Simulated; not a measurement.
Runs of the program on GdTe. The structure is cubic, space group F-43m (No. 216). The conventional cell has a = 6.792 Å, b = 6.792 Å, c = 6.792 Å, α = 90.00°, β = 90.00°, γ = 90.00°. Around Gd (site symmetry -43m) lie 4 Te at 2.94 Å. Te (site symmetry -43m) is surrounded by 4 Gd at 2.94 Å. The cell comes from a database or a generator and needn't be the stable form of this composition.

```tsv
level	spin	U	gap on the mesh (eV)	pressure (GPa)	moment (μB)
PBEsol+U	collinear, random start	Gd f U = 3 eV	none	1.2	7.56
PBE+U	collinear, random start	Gd f U = 2 eV	none	3.3	7.55
PBE+U	off	Gd f U = 6 eV	(a)	7.5	-
PBEsol+U	collinear, random start	Gd f U = 8 eV	none	1.4	7.69
PBEsol+U	collinear, program default start	Gd f U = 3 eV	none	1.2	7.56
```

Alike in all rows: task single point; potentials or basis built-in PAW; cell as given; k mesh 5 × 5 × 5; cutoff (eV) 420; smearing gaussian 0.05 eV.

Problem. Fill in the values left out.

Solution. (a) 0.89.

Caveats: the magnetic or orbital state may not be the lowest; spin-orbit coupling is left out, which moves the levels of the heavy elements; a cell with one magnetic atom can't hold antiferromagnetic order, which such compounds often take (some runs); the PAW data sets come from PBE, with cores solved anew for the run's functional, which leaves a small shift of forces and pressure (some runs); odd divisions of the mesh miss points on the zone boundary, where band edges often lie, so the gap on the mesh can be too wide (some runs).

A k mesh can miss the band edges, and the runs leave out spin-orbit coupling on Gd, Te.

A gap of «none» marks a metal or a gap under the smearing width.

Wall times with 2 atoms in the input: PBE+U single point (2 runs), 7.1 to 7.4 s each; PBEsol+U single point (3 runs), 7 to 16 s each. They ran on 2 threads of Arm Neoverse V1. Launch command: `dft run input.yaml --threads 2 --pin off --max-ram 5632MiB --backend cpu --events-out ev --progress --plain --runs-dir out`. This isn't a like-for-like benchmark. The hosts were shared, so the times are rough. The program was a development build.
